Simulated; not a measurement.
Theory: DFT PBE, scalar-relativistic, plane waves, PAW. Cutoff 420 eV, Γ-centred meshes of about 0.25 Å⁻¹ or finer for metals and 0.3 Å⁻¹ for insulators (2π included), Gaussian smearing. Collinear spin where magnetic atoms keep a moment.

Relaxed structures of CoSi3, with energies over the first row. Coordination counts Si atoms around Co (those within 1.25 times the shortest such distance or 1.15 times the sum of covalent radii, 1.27 where that leaves under three).

```json
{"#": "1", "form": "P4_2/mnm", "sites": "Co 4f; Si 4c, 8j", "V (Å³/atom)": "14.3", "coordination": "Co 8", "ΔE (meV/atom)": "0", "moments": "no moments"}
{"#": "2", "form": "Im-3", "sites": "Co 8c; Si 24g", "V (Å³/atom)": "16.2", "coordination": "Co 6", "ΔE (meV/atom)": "10", "moments": "no moments"}
{"#": "3", "form": "P6_3mc", "sites": "Co 2b; Si 6c", "V (Å³/atom)": "14.1", "coordination": "Co 9", "ΔE (meV/atom)": "60", "moments": "ferromagnetic moments up to 0.4 μB"}
```

A further structure, relaxed alike (ferromagnetic moments up to 0.2 μB):

```cif
data_structure
_symmetry_space_group_name_H-M 'P4/mmm'
_symmetry_Int_Tables_number 123
_cell_length_a 2.6981
_cell_length_b 2.6981
_cell_length_c 6.8934
_cell_angle_alpha 90.000
_cell_angle_beta 90.000
_cell_angle_gamma 90.000
_cell_volume 50.18
loop_
_atom_site_label
_atom_site_type_symbol
_atom_site_symmetry_multiplicity
_atom_site_Wyckoff_symbol
_atom_site_fract_x
_atom_site_fract_y
_atom_site_fract_z
_atom_site_occupancy
Co1 Co 1 a 0.00000 0.00000 0.00000 1
Si1 Si 1 b 0.00000 0.00000 0.50000 1
Si2 Si 2 h 0.50000 0.50000 0.78548 1
```

Problem. Where does it fall in the ranking, and at what energy?

Solution. It is the lowest, 111 meV/atom below row 1, with space group P4/mmm (No. 123) and 12.5 Å³/atom. Counting Si atoms around Co, this cell and row 1 both have Co 8. Row 1 holds Si–Si pairs (shortest 2.43 Å); in this cell the shortest Si–Si distance is 2.70 Å, near bonding range too. Around Co lie 8 Si at 2.41 Å and 4 Co at 2.70 Å; around Si on a site of symmetry 4/mmm lie 12 Si at 2.70–2.74 Å; Si on a site of symmetry 4mm has 4 Co at 2.41 Å, 8 Si at 2.70–2.74 Å and 1 Si at 2.96 Å.

For metals, differences of a few meV/atom aren't resolved. Another magnetic order may lie lower. Trial moments fell under 0.15 μB along the way in P4_2/mnm and Im-3; another start might hold them. Cells relaxed within their symmetry can be saddle points. Some candidate types were left out of the draw beforehand, so a known form may be missing.

Timing: 6 of the runs behind this (PBE cell relaxation; inputs of 4 to 16 atoms) took 91 s to 5.2 min of wall time each (median 2.2 min), on one thread of AMD EPYC 7R43 (Zen 3). Launch command: `dft run input.yaml --threads 1 --pin off --max-ram 2560MiB --backend cpu --events-out ev --progress --plain --runs-dir out`. The hosts were shared, and the program was a development build.
